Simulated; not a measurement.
## A series in volume scale on MgS

Results calculated with an electronic-structure code, not measured. Periodic Kohn-Sham DFT of a crystal at fixed atoms, scaled to volume_scale times the given cell; pressure positive in compression, energy less spherical unpolarised free atoms, largest_vzz the field gradient of largest size among the nuclei.

The cell before it is scaled or strained (space group F-43m, No. 216):
```
MgS
1.0
      0.0000     2.8484     2.8484
      2.8484     0.0000     2.8484
      2.8484     2.8484     0.0000
Mg S
1 1
Direct
  0.00000 0.00000 0.00000
  0.25000 0.25000 0.25000
```

Settings of every row: method all-electron LAPW; functional PBE; relativity scalar; k mesh 13x13x13; filling fermi-dirac; smearing width 0.05 eV; basis error target 0.5 meV/atom; nucleus gaussian.

Atom start moment: 0 on all atoms.

Limits: the cell comes from a prototype or a list of computed structures and needn't be the stable phase.

| row | volume scale | V (Å³/atom) | energy less free atoms (eV/atom) | pressure (GPa) |
| --- | --- | --- | --- | --- |
| 1 | 0.95 | 21.955 | -4.2101 | 3.168 |
| 2 | 0.975 | 22.532 | -4.2184 | 1.497 |
| 3 | 1 | 23.11 | -4.2211 | 0.025 |
| 4 | 1.025 | 23.688 | ? | ? |
| 5 | 1.05 | 24.266 | -4.2121 | -2.415 |

Question: what energy less free atoms and pressure should row 4 give?

Worked fit of energy less free atoms. Take u = (V_r/V)^(2/3) − 1 with V_r = 22.821 Å³ an atom, which is twice the finite (Eulerian) strain; such expansions in the strain, on which the Birch-Murnaghan equation of state is built, carry the rest volume and the bulk modulus. The shown rows have u = 0.02613, 0.00853, -0.00835, -0.0401. Least squares give energy less free atoms = −4.22041 + 0.1573 × u + 9.091 × u² eV/atom; a straight line predicts inner rows, each left out in turn, worse (root mean square 0.0062 against 2e-05 eV/atom). All shown rows lie on it to the printed digit. Its lowest point lies at u = -0.0087, or V = 23.12 Å³ an atom, and the curvature there gives the bulk modulus at fixed shape and fractions, B = (4/9)(1 + u)² E″(u)/V = 55 GPa. The withheld row has u = -0.02455, so the fit gives −4.22041 + 0.1573 × (-0.02455) + 9.091 × (-0.02455)² = -4.2188 eV/atom.

The calculation gave -4.2188 eV/atom. The fit meets it to the printed digit.

Worked fit of pressure. Take u = (V_r/V)^(2/3) − 1 with V_r = 22.821 Å³ an atom, which is twice the finite (Eulerian) strain; such expansions in the strain, on which the Birch-Murnaghan equation of state is built, carry the rest volume and the bulk modulus. The shown rows have u = 0.02613, 0.00853, -0.00835, -0.0401. Least squares give pressure = 0.7378 + 87.316 × u + 216.87 × u² GPa; a straight line predicts inner rows, each left out in turn, worse (root mean square 0.15 against 0.0029 GPa). The rows lie off it by 0.001, -0.001, 0.001, 0.000. The pressure vanishes at u = -0.0086, or V = 23.12 Å³ an atom, and there the bulk modulus at fixed shape and fractions is B = −V dP/dV = (2/3)(1 + u) dP/du = 55.2 GPa. The withheld row has u = -0.02455, so the fit gives 0.7378 + 87.316 × (-0.02455) + 216.87 × (-0.02455)² = -1.275 GPa.

The calculation gave -1.272 GPa. The fit lies 0.003 GPa (0.054 % of the column's range) below it; its largest miss of a shown row is 0.001 GPa.

Cost: 5 timed runs behind this (inputs of 2 atoms) took 21 to 27 s of wall time each (median 22 s), on one thread (processor not recorded). Launch command: `dft run input.yaml --threads 1 --pin off --max-ram 2048MiB --backend cpu --events-out ev --progress --plain --runs-dir out`. The program was a development build.
